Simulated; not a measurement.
**Relaxing an invented SiW₇ structure**

Computed with DFT PBE, scalar-relativistic, plane waves, PAW. Cutoff 420 eV, Gaussian smearing, Γ-centred meshes. Cell and atoms relax first on a coarse mesh, the cell is then made exact in the group found at 0.06 to 0.08 Å, and last on a converged mesh; the steps can't lower the symmetry of their start. No spin polarisation.

The guess for SiW₇ was proposed by analogy with related compounds (P4/mmm, No. 123). Its size is a guess.

```cif
data_structure
_symmetry_space_group_name_H-M 'P 1'
_symmetry_Int_Tables_number 1
_cell_length_a 3.1880
_cell_length_b 3.1880
_cell_length_c 12.7520
_cell_angle_alpha 90.000
_cell_angle_beta 90.000
_cell_angle_gamma 90.000
_cell_volume 129.60
loop_
_atom_site_label
_atom_site_type_symbol
_atom_site_fract_x
_atom_site_fract_y
_atom_site_fract_z
_atom_site_occupancy
Si1 Si 0.00000 0.00000 0.00000 1
W1 W 0.00000 0.00000 0.25000 1
W2 W 0.50000 0.50000 0.37500 1
W3 W 0.50000 0.50000 0.87500 1
W4 W 0.50000 0.50000 0.12500 1
W5 W 0.00000 0.00000 0.75000 1
W6 W 0.50000 0.50000 0.62500 1
W7 W 0.00000 0.00000 0.50000 1
```

Energies over the elements count from the elements' standard structures at the same level, with no fitted energy shifts.

Q: What does it relax into?

A: The symmetry stays P4/mmm (No. 123). The volume per atom shrinks by 3.2 %, from 16.2 to 15.7 Å³. The shortest distance goes from 2.76 Å (Si–W and W–W) to 2.67 Å (Si–W). Conventional cell: a = 3.195 Å, c = 12.283 Å. Around Si lie 8 W at 2.67 Å, 2 W at 2.98 Å and 4 Si at 3.20 Å; around W on a site of symmetry 4mm lie 8 W at 2.74–2.76 Å, 1 Si at 2.98 Å and 5 W at 3.17–3.20 Å; around W on a second site of symmetry 4mm lie 8 W at 2.75–2.76 Å and 6 W at 3.14–3.20 Å; W on a third site of symmetry 4mm is surrounded by 4 Si at 2.67 Å, 5 W at 2.74–2.86 Å and 5 W at 3.14–3.20 Å; W on a site of symmetry 4/mmm has 8 W at 2.75 Å and 6 W at 3.17–3.20 Å.

```xyz
8
Lattice="3.1953 0.0000 0.0000 0.0000 3.1953 0.0000 0.0000 0.0000 12.2834" Properties=species:S:1:pos:R:3 pbc="T T T"
Si    0.0000    0.0000    0.0000
W     0.0000    0.0000    2.9758
W     1.5976    1.5976    4.5659
W     1.5976    1.5976   10.8527
W     1.5976    1.5976    1.4308
W     0.0000    0.0000    9.3076
W     1.5976    1.5976    7.7175
W     0.0000    0.0000    6.1417
```

Q: Give its energy and gap.

A:

* Formation energy: +0.05 eV/atom
* Gap on the 10×10×4 mesh of the 8-atom cell: 0 eV (a metal)

A positive value: parting into the elements would lower its energy.

The last run used Gaussian smearing of 0.10 eV. These runs have no spin–orbit coupling, which can matter for W. A later test with randomly moved atoms came back to the same energy, though modes that don't fit the test's cell weren't probed.

Timing: of two of the runs behind this (PBE cell relaxation; inputs of 8 atoms), the shorter took 22 s of wall time and the longer 1.9 min, on one thread of Intel Xeon 6975P-C (Granite Rapids). Launch command: `dft run input.yaml --threads 1 --pin off --max-ram 2560MiB --backend cpu --events-out ev --progress --plain --runs-dir out`. The hosts were shared with other jobs. The program was a development build.
